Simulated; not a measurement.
Computed with DFT PBE, scalar-relativistic, plane waves, PAW. All cells share a 420 eV cutoff and Γ-centred k meshes spaced at most about 0.3 Å⁻¹ (about 0.25 or finer for metals, 2π included). No spin polarisation.

These are static total energies at zero pressure.

Two forms of Si₅Mo₂ were relaxed alike.

A.

```yaml
crystal:
  lattice:
    - [-3.13675, 3.13675, 2.67474]
    - [3.13675, -3.13675, 2.67474]
    - [3.13675, 3.13675, -2.67474]
  atoms:
    - { symbol: Si, position: [0.69992, 0.30008, 0.00000] }
    - { symbol: Si, position: [0.30008, 0.69992, 0.00000] }
    - { symbol: Si, position: [0.69992, 0.69992, 0.39985] }
    - { symbol: Si, position: [0.30008, 0.30008, 0.60015] }
    - { symbol: Si, position: [0.00000, 0.00000, 0.00000] }
    - { symbol: Mo, position: [0.25000, 0.75000, 0.50000] }
    - { symbol: Mo, position: [0.75000, 0.25000, 0.50000] }
```

B.

```yaml
crystal:
  lattice:
    - [4.22595, -3.16106, 0.00000]
    - [4.22595, 3.16106, 0.00000]
    - [-2.16458, 0.00000, 4.09249]
  atoms:
    - { symbol: Si, position: [0.00000, 0.00000, 0.00000] }
    - { symbol: Si, position: [0.59269, 0.21632, 0.63777] }
    - { symbol: Si, position: [0.78368, 0.40731, 0.36223] }
    - { symbol: Si, position: [0.40731, 0.78368, 0.36223] }
    - { symbol: Si, position: [0.21632, 0.59269, 0.63777] }
    - { symbol: Mo, position: [0.50000, 0.00000, 0.00000] }
    - { symbol: Mo, position: [0.00000, 0.50000, 0.00000] }
```

Task: Which form is favoured at zero pressure, and by what margin per atom?

Result: B is lower, by 64 meV/atom. A has space group I4/mmm (No. 139), 15.0 Å³/atom and no gap on its mesh; B has space group C2/m (No. 12), 15.6 Å³/atom and no gap. A holds Si–Si units of three or more atoms (shortest 2.51 Å); B holds Si–Si bonds in all directions (shortest 2.38 Å). The lower one is the more open, so pressure narrows the difference. Even the lower one lies +0.21 eV/atom against the reference forms of the elements (uncorrected), so neither is stable at this level. In A, Si on a site of symmetry m2m has 2 Si at 2.51 Å, 4 Mo at 2.63 Å, 1 Si at 2.66 Å and 2 Si at 2.82 Å; around Si on a site of symmetry 4/mmm lie 4 Si at 2.66 Å, 8 Si at 3.21 Å and 8 Mo at 3.41 Å; around Mo lie 8 Si at 2.63 Å, 2 Mo at 2.67 Å and 4 Si at 3.41 Å. In B, around Si on a site of symmetry 2/m lie 4 Si at 2.47 Å and 4 Mo at 2.64 Å; around Si on a site of symmetry 1 lie 4 Si at 2.38–2.48 Å, 3 Mo at 2.59–2.64 Å and 1 Si at 2.97 Å; around Mo lie 8 Si at 2.59–2.64 Å. Both come from invented guesses. The lowest form computed isn't among them: it has space group P1 (No. 1), 15.6 Å³/atom and lies 0.31 eV/atom below the best shown.

Cells relaxed within their symmetry can be saddle points. Some structure types and database cells were kept out of the candidates from the start, so a known form may be missing.
